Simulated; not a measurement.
Input

```yaml
crystal:
  lattice:
    - [3.4967555788, 0.0, 0.0]
    - [-1.7483777894, 3.028279162, 0.0]
    - [0.0, 0.0, 11.8725854779]
  atoms:
    - { symbol: Sb, position: [1.0, 1.0, 0.0] }
    - { symbol: Sb, position: [1.0, 1.0, 0.5] }
    - { symbol: Sb, position: [0.3333333333, 0.6666666667, 0.25] }
    - { symbol: Sb, position: [0.6666666667, 0.3333333333, 0.75] }
hamiltonian:
  xc: rpbe
  pseudopotentials:
    kind: paw
    paw:
      Sb: "pseudopotentials/Sb.paw"
basis:
  ecutwfc: 420
  fft_grid_basis: typed
kpoints:
  mp_grid: { grid: [12, 12, 3], shift: [0, 0, 0] }
magnetization:
  spin_polarized: false
scf:
  occupations: { method: fermi_dirac, width: 0.1 }
  lower_state_search: "off"
output:
  stress: true
```

Terminal output

```
Engine: dft, x86_64-unknown-linux-gnu
Pseudopotentials: kind: paw
Pseudopotential: Sb, paw, valence charge 15, recommended cutoff 420 eV (normal) 
Functional definition: RPBE
  parameter kappa = 0.804
  parameter beta = 0.06672455060314922
  exchange = rpbe_x(kappa = kappa, mu = beta*pi^2/3)
  correlation = pbe_c(beta = beta)
Crystal: 4 atoms, lattice volume = 125.721 Å³
Basis set: ecut = 420 eV, 2445 PW (Γ)
Bands: 35, of which v1, the nominal top of the filled ones, is band 30 counted from 1 (29 counted from 0)
Symmetry: 24 space group operations
Space group: P63/mmc (ITA 194), of the structure as read, at distance tolerance 5.0e-5 Å
k-points: 38 of 432
Non-local potential: Sb, projectors of the file, l = 0: 2, l = 1: 2, l = 2: 2, l = 3: 2
PAW form: soft (Blöchl's): semilocal exchange-correlation on the pseudo side does not see the compensation charge
PAW frozen core: Sb, regenerated for the run's functional, and the local potential with it (the file was generated under x = pbe(κ = 0.804, μ = 0.2195149727645171), c = pbe(β = 0.06672455060314922))
PAW one-centre angular grid: Sb, 590 points (default); XC on 64 Gauss nodes
Initial density: superposition of atomic densities (neutral atoms: chi_scale 0, normalization atom), corrected by the library's trained network
Initial wavefunctions: pseudopotential atomic-orbital guess
Functional: x = rpbe, c = pbe(β = 0.06672455060314922)
SCF iter   1: F=—  HF=-25971.329530 eV  |F-HF|=—  |Δ(HF+E_count)|=         —  Δρ=2.66e-3  dr2=4.67e-3  ethr=1.77e-3  ⟨swp⟩=11.4  Hψ=13286  notcnv=0  defer=2
automatic band count: the SCF goes on with 40 bands, as 35 were too few: the levels above may hold too much charge
SCF iter   2: F=—  HF=-25971.326459 eV  |F-HF|=—  |Δ(HF+E_count)|=   3.07e-3  Δρ=1.11e-3  dr2=1.20e-3  ethr=7.78e-6  ⟨swp⟩=2.0  Hψ=2933  notcnv=0  defer=1
SCF iter   3: F=—  HF=-25971.326679 eV  |F-HF|=—  |Δ(HF+E_count)|=   2.20e-4  Δρ=4.78e-4  dr2=2.91e-4  ethr=2.00e-6  ⟨swp⟩=1.0  Hψ=1476  notcnv=0  defer=1
SCF iter   4: F=—  HF=-25971.326739 eV  |F-HF|=—  |Δ(HF+E_count)|=   6.03e-5  Δρ=1.01e-4  dr2=1.10e-5  ethr=4.85e-7  ⟨swp⟩=2.0  Hψ=1832  notcnv=0  defer=1
SCF iter   5: F=—  HF=-25971.326738 eV  |F-HF|=—  |Δ(HF+E_count)|=   1.63e-6  Δρ=1.37e-5  dr2=3.23e-7  ethr=1.84e-8  ⟨swp⟩=2.7  Hψ=2618  notcnv=0  defer=1
SCF iter   6: F=-25971.326738 eV  HF=-25971.326738 eV  |F-HF|=4.15e-9  |Δ(HF+E_count)|=   2.98e-8  Δρ=3.96e-6  dr2=1.43e-8  ethr=1.67e-10  ⟨swp⟩=4.9  Hψ=4801  notcnv=0
SCF 1 converged in 6 iterations: F = -25971.326738 eV  dr2 = 1.43e-8
SCF converged after 6 iterations
Free energy (F): -25971.326738 eV
Harris-Foulkes:  -25971.326738 eV  (|F-HF|=4.15e-9)
Internal energy: -25971.238726 eV  (E = F + TS)
E sigma→0 (E₀):  -25971.282732 eV
Entropy (-TS):   -0.088011 eV (-22.003 meV/atom)
Fermi energy:    9.460623 eV
--- Per-component energies (eV) ---
  E_band       = -704.238586
  E_kinetic    = 815.776206
  E_local      = -6220.259841  (includes V_loc(G=0)·N_el)
  E_nonlocal   = 1441.857657
  E_hartree    = 2802.000991
  E_xc         = -549.924764
  E_vxc        = -377.877599  (∫ρ·V_xc dr)
  E_paw        = -18331.557683  (= ΣΔE_a)
  E_vpaw       = -1967.730143  (= ΣTr[D̂ρ^β])
  E_aug_tail   = -0.000006  (compensation charges beyond the density's cutoff)
  E_ewald      = -5929.092002
  E_core_change = -0.039284  (= ΣΔE_core)
  E_smearing   = -0.088011  (= −TS)
  E_closure    = -0.000000  (closes the sum)
  Σ components = -25971.326738   (vs F -25971.326738, Δ=0.00e0)
--- Stress (GPa, compression-positive) ---
       -4.857137      -0.000000      -0.000000
        0.000000      -4.857137       0.000000
       -0.000000       0.000000      -4.580573
  P = ⅓ Tr σ = -4.7649 GPa (-47.649 kbar)
```

The RPBE equation of state behind this (4 atoms in its input) needed 4.3 s (wall time) on 2 threads (processor not recorded). The program was a development build.
